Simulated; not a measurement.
# An added C started as a split pair with an Al atom in zincblende AlN, 65 atoms, charge −1

All numbers come from an electronic-structure code (PAW, plane waves, no spin–orbit coupling) at the single k point (¼, ¼, ¼) without its symmetry partners. The atoms were relaxed with PBEsol in a fixed cell; other functionals are single points on those atoms unless said otherwise. The valence top and gap of the host come from its small cell on a dense mesh, with the band extrema sought between the mesh points, lined up by the mean potential, PBEsol gap 3.19 eV, HSE06 gap 4.55 eV. The charge correction uses an assumed dielectric constant of 8.5.

Relaxed structure:

```yaml
crystal:
  lattice:
    - [8.75544, 0.00000, 0.00000]
    - [0.00000, 8.75544, 0.00000]
    - [0.00000, 0.00000, 8.75544]
  atoms:
    - { symbol: Al, position: [0.99771, 0.99714, 0.99829] }
    - { symbol: Al, position: [0.99821, 0.99963, 0.49696] }
    - { symbol: Al, position: [0.00323, 0.49604, 0.00381] }
    - { symbol: Al, position: [0.99735, 0.49878, 0.49965] }
    - { symbol: Al, position: [0.49641, 0.99963, 0.99877] }
    - { symbol: Al, position: [0.49689, 0.99989, 0.49746] }
    - { symbol: Al, position: [0.49908, 0.49878, 0.99791] }
    - { symbol: Al, position: [0.47385, 0.48469, 0.47447] }
    - { symbol: Al, position: [0.24759, 0.24703, 0.99758] }
    - { symbol: Al, position: [0.24361, 0.24348, 0.49662] }
    - { symbol: Al, position: [0.24730, 0.74826, 0.99874] }
    - { symbol: Al, position: [0.25086, 0.74743, 0.49887] }
    - { symbol: Al, position: [0.74838, 0.24557, 0.00046] }
    - { symbol: Al, position: [0.74670, 0.24751, 0.49831] }
    - { symbol: Al, position: [0.74726, 0.74755, 0.99613] }
    - { symbol: Al, position: [0.75035, 0.75209, 0.49314] }
    - { symbol: Al, position: [0.24673, 0.99661, 0.24729] }
    - { symbol: Al, position: [0.24510, 0.00132, 0.74894] }
    - { symbol: Al, position: [0.24114, 0.49611, 0.24170] }
    - { symbol: Al, position: [0.25041, 0.49882, 0.74603] }
    - { symbol: Al, position: [0.74835, 0.00130, 0.24569] }
    - { symbol: Al, position: [0.74748, 0.99899, 0.74804] }
    - { symbol: Al, position: [0.74546, 0.49883, 0.25098] }
    - { symbol: Al, position: [0.76966, 0.48697, 0.77017] }
    - { symbol: Al, position: [0.99699, 0.24703, 0.24815] }
    - { symbol: Al, position: [0.99989, 0.24555, 0.74896] }
    - { symbol: Al, position: [0.99818, 0.74827, 0.24786] }
    - { symbol: Al, position: [0.99557, 0.74756, 0.74782] }
    - { symbol: Al, position: [0.49606, 0.24351, 0.24420] }
    - { symbol: Al, position: [0.49772, 0.24750, 0.74727] }
    - { symbol: Al, position: [0.49829, 0.74742, 0.25141] }
    - { symbol: Al, position: [0.49254, 0.75211, 0.75089] }
    - { symbol: N, position: [0.12234, 0.12307, 0.12292] }
    - { symbol: N, position: [0.12079, 0.12329, 0.62308] }
    - { symbol: N, position: [0.12220, 0.62447, 0.12276] }
    - { symbol: N, position: [0.12326, 0.62344, 0.62367] }
    - { symbol: N, position: [0.62251, 0.12329, 0.12138] }
    - { symbol: N, position: [0.62280, 0.12392, 0.62337] }
    - { symbol: N, position: [0.62311, 0.62344, 0.12381] }
    - { symbol: N, position: [0.68094, 0.64463, 0.68141] }
    - { symbol: N, position: [0.37208, 0.37200, 0.12163] }
    - { symbol: N, position: [0.36804, 0.36567, 0.62104] }
    - { symbol: N, position: [0.37276, 0.87378, 0.12303] }
    - { symbol: N, position: [0.36767, 0.88279, 0.62368] }
    - { symbol: N, position: [0.87267, 0.37256, 0.12494] }
    - { symbol: N, position: [0.87538, 0.36933, 0.62460] }
    - { symbol: N, position: [0.87270, 0.87399, 0.12338] }
    - { symbol: N, position: [0.87534, 0.87941, 0.62188] }
    - { symbol: N, position: [0.37033, 0.12295, 0.37089] }
    - { symbol: N, position: [0.37199, 0.12448, 0.87379] }
    - { symbol: N, position: [0.35779, 0.62324, 0.35836] }
    - { symbol: N, position: [0.37225, 0.62249, 0.87568] }
    - { symbol: N, position: [0.87321, 0.12448, 0.37256] }
    - { symbol: N, position: [0.87390, 0.12336, 0.87447] }
    - { symbol: N, position: [0.87513, 0.62249, 0.37280] }
    - { symbol: N, position: [0.88671, 0.62325, 0.88728] }
    - { symbol: N, position: [0.12107, 0.37199, 0.37263] }
    - { symbol: N, position: [0.12437, 0.37255, 0.87324] }
    - { symbol: N, position: [0.12248, 0.87378, 0.37333] }
    - { symbol: N, position: [0.12281, 0.87399, 0.87327] }
    - { symbol: N, position: [0.62047, 0.36572, 0.36866] }
    - { symbol: N, position: [0.62404, 0.36935, 0.87593] }
    - { symbol: N, position: [0.62310, 0.88274, 0.36827] }
    - { symbol: N, position: [0.62132, 0.87939, 0.87589] }
    - { symbol: C, position: [0.57064, 0.64225, 0.57128] }
```

Chemical potentials μ are those of reference phases of the elements at zero temperature by the same functional (the usual solids, diamond for C, grey Sn, and the molecules H2, N2, O2, F2, Cl2, Br2 and S8).

```
functional  E(defect) − E(host) − Σ nμ + q·E_VBM (eV)  monopole (eV)  alignment (eV)  formation energy at E_F = VBM (eV)  moment (μB)                            wall time, shared host
    PBEsol                                       9.62           0.27           -0.11                                9.78          1.0  2.3 min on 7 threads of Neoverse-V2 (relaxation)
```

(1) Estimate the formation energy and moment that HSE06 gives on these atoms.

(2) How does the monopole term follow by hand for this cubic cell?

HSE06 one-electron levels near the gap (the ten most localised at most), from the host's valence top, not corrected for the charge's images:

| level (eV) | spin | filling | atoms sharing it | element of the atom with most weight |
| --- | --- | --- | --- | --- |
| -0.29 | up | 1.00 | 35.9 | spread |
| -0.28 | down | 1.00 | 35.6 | spread |
| -0.17 | up | 1.00 | 36.8 | spread |
| -0.17 | up | 1.00 | 37.0 | spread |
| -0.14 | down | 1.00 | 36.7 | spread |
| 0.31 | up | 1.00 | 9.3 | N |
| 0.56 | down | 1.00 | 8.9 | N |
| 2.66 | up | 1.00 | 4.5 | C |
| 2.81 | up | 1.00 | 5.9 | C |
| 3.05 | down | 1.00 | 6.3 | C |

All elements are taken at their own reference at once; growth conditions shift these energies, within the limits that competing phases set.

One k point and a cell of this size can leave errors of several tenths of an eV in such numbers.

Answers

(1) 10.93 eV at E_F = VBM (10.76 eV before the monopole term 0.27 eV and the alignment -0.10 eV), moment 1.0 μB.

(2) q²·α·e²/(4πε₀)/(2εL) with the Madelung constant α = 2.837 and e²/4πε₀ = 14.40 eV·Å: 1 × 2.837 × 14.40 / (2 × 8.5 × 8.755) = 0.27 eV.
